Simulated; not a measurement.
Computed with DFT PBE, scalar-relativistic, plane waves, PAW. All cells share a 420 eV cutoff and Γ-centred k meshes spaced at most about 0.3 Å⁻¹ (2π included). No spin polarisation.

Temperature and zero-point effects are left out.

Compare these two cells of Be2Zn3O5, each relaxed at this level.

A.

```xyz
10
Lattice="-1.4813 1.4813 10.0619 1.4813 -1.4813 10.0619 1.4813 1.4813 -10.0619" Properties=species:S:1:pos:R:3 pbc="T T T"
Be    0.0000    0.0000   18.1717
Be    0.0000    0.0000    1.9520
Zn    0.0000    0.0000   14.0254
Zn    0.0000    0.0000    6.0983
Zn    0.0000    0.0000   10.0619
O     0.0000    0.0000   16.3123
O     0.0000    0.0000    8.0900
O     0.0000    0.0000    0.0000
O     0.0000    0.0000   12.0337
O     0.0000    0.0000    3.8114
```

B.

```xyz
10
Lattice="1.4270 0.8239 12.0580 -1.4270 0.8239 12.0580 0.0000 -1.6477 12.0580" Properties=species:S:1:pos:R:3 pbc="T T T"
Be    0.0000    0.0000   14.4124
Be    0.0000    0.0000   21.7615
Zn    0.0000    0.0000    7.3483
Zn    0.0000    0.0000   28.8256
Zn    0.0000    0.0000    0.0000
O     0.0000    0.0000   18.0870
O     0.0000    0.0000    3.3565
O     0.0000    0.0000   25.4675
O     0.0000    0.0000   10.7064
O     0.0000    0.0000   32.8174
```

Problem. Which form is favoured at zero pressure, and by what margin per atom?

Solution. B is lower, by 91 meV/atom. A has Be and Zn ordered on rock salt sites, space group I4/mmm (No. 139), 8.8 Å³/atom and a gap of 1.33 eV on its mesh; B has Be and Zn ordered on rock salt sites, space group R-3m (No. 166), 8.5 Å³/atom and a gap of 2.21 eV. Counting O atoms around Be and Zn (those within 1.25 times the shortest such distance or 1.15 times the sum of covalent radii, 1.27 where that leaves under three; the shortest distance is added where it exceeds 1.18 times the sum of covalent radii), A has Be 6, Zn 6 and B has Be 6 from 1.9 Å, Zn 6. The denser one is the lower, and pressure would at first widen the difference. In A, Be is surrounded by 2 O at 1.86–1.95 Å and 4 O at 2.09 Å; Zn on a site of symmetry 4mm is surrounded by 5 O at 1.99–2.10 Å and 1 O at 2.29 Å; O on a site of symmetry 4mm is surrounded by 1 Be at 1.86 Å, 4 Zn at 2.10 Å and 1 Zn at 2.29 Å; 3 more sites not described. In B, Be has 6 O at 1.93 Å; around Zn on a site of symmetry 3m lie 6 O at 2.11–2.13 Å; around O on a site of symmetry -3m lie 6 Zn at 2.11 Å; 3 more sites not described. Both come from invented guesses. Shaken at random and relaxed again, B falls into a cell with Be and Zn ordered on zinc blende sites, space group I-4m2 (No. 119), 0.32 eV/atom lower and the lowest form computed, so it is a saddle point or a shallow minimum.

Kohn–Sham gaps at this level usually fall short of measured ones. Cells without such a test can be saddle points. Some types were kept out of the candidates beforehand, so the set may lack a known form.
